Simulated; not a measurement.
The cell is CaMgF4 on the sites of the fluorite structure (relaxed group P4/mmm); cell and atoms were relaxed with r2SCAN. Space group P4/mmm (No. 123), tetragonal; a = 3.654 Å, c = 5.249 Å in the conventional setting, 11.68 Å³ an atom. Mg has 8 F at 2.20 Å; F has 2 Mg at 2.20 Å and 2 Ca at 2.30 Å; Ca has 8 F at 2.30 Å.

```yaml
crystal:
  lattice:
    - [3.65404, 0.00000, 0.00000]
    - [0.00000, 3.65404, 0.00000]
    - [0.00000, 0.00000, 5.24902]
  atoms:
    - { symbol: Mg, position: [0.00000, 0.00000, 0.00000] }
    - { symbol: F, position: [0.00000, 0.50000, 0.76738] }
    - { symbol: F, position: [0.00000, 0.50000, 0.23262] }
    - { symbol: Ca, position: [0.50000, 0.50000, 0.50000] }
    - { symbol: F, position: [0.50000, 0.00000, 0.23262] }
    - { symbol: F, position: [0.50000, 0.00000, 0.76738] }
```

3 runs of a plane-wave code on this cell differ in the functional (and in the settings that go with it). Levels are in eV from each run's valence top; v1 is the last filled band, c1 the first empty one.

Run A, mean stress 0.0 GPa (compression positive):
```
point     v5     v3     v1     c1     c2     c3
    Γ  -0.48  -0.40  -0.09   7.15   9.22  10.62
    X  -1.45  -1.12  -0.29  10.00  10.19  10.27
    M  -0.50  -0.39   0.00   8.39  10.57  11.51
    Z  -1.19  -0.60  -0.28   8.56   9.27  10.56
    R  -1.62  -1.30  -0.98  10.23  10.36  10.93
    A  -0.95  -0.23  -0.15   8.67  11.05  11.15
```

Run B, mean stress +1.0 GPa (compression positive):
```
point     v5     v3     v1     c1     c2     c3
    Γ  -0.47  -0.39  -0.07   9.33  11.74  13.34
    X  -1.47  -1.17  -0.27  12.56  12.57  12.87
    M  -0.49  -0.36   0.00  10.88  13.22  14.16
    Z  -1.21  -0.59  -0.27  10.95  11.41  13.02
    R  -1.69  -1.36  -1.00  12.91  13.03  13.32
    A  -0.97  -0.24  -0.10  11.22  13.72  13.72
```

Run C, mean stress +1.1 GPa (compression positive):
```
point     v5     v3     v1     c1     c2     c3
    Γ  -0.47  -0.39  -0.07   8.57  10.95  12.54
    X  -1.46  -1.17  -0.27  11.78  11.78  12.06
    M  -0.48  -0.36   0.00  10.09  12.43  13.36
    Z  -1.20  -0.59  -0.27  10.17  10.63  12.23
    R  -1.68  -1.35  -1.00  12.11  12.23  12.54
    A  -0.97  -0.23  -0.10  10.43  12.92  12.92
```

Question: Match the runs to r2SCAN, HSE06, PBE0.

Answer: A is r2SCAN, B is PBE0, C is HSE06. In order of the gap: r2SCAN 7.15, HSE06 8.57, PBE0 9.33 eV. The stress vanishes for r2SCAN, which relaxed the cell.

No spin polarisation. The prototype was imposed, so other structures may be more stable.

The stress of a hybrid is loosely converged in these runs.

The meshes of the hybrids are coarse, so their gaps aren't converged to the digits shown.

Wall time of the runs with 6 atoms in the input: PBE band structure, 4.5 s on 2 threads; r2SCAN single point, 6.7 s on 2 threads; PBE relaxation, 7.7 s on 2 threads; PBE0 single point, 14 s on one NVIDIA H100 GPU, with 2 threads; r2SCAN relaxation, 15 s on 2 threads; HSE06 single point, 15 s on one NVIDIA H100 GPU, with 2 threads. They ran on 2 threads of AMD EPYC 7R13 (Zen 3), plus one NVIDIA H100 GPU for 2 of the runs. The times give a sense of scale, and aren't a controlled comparison. The hosts were shared, and the program was a development build.
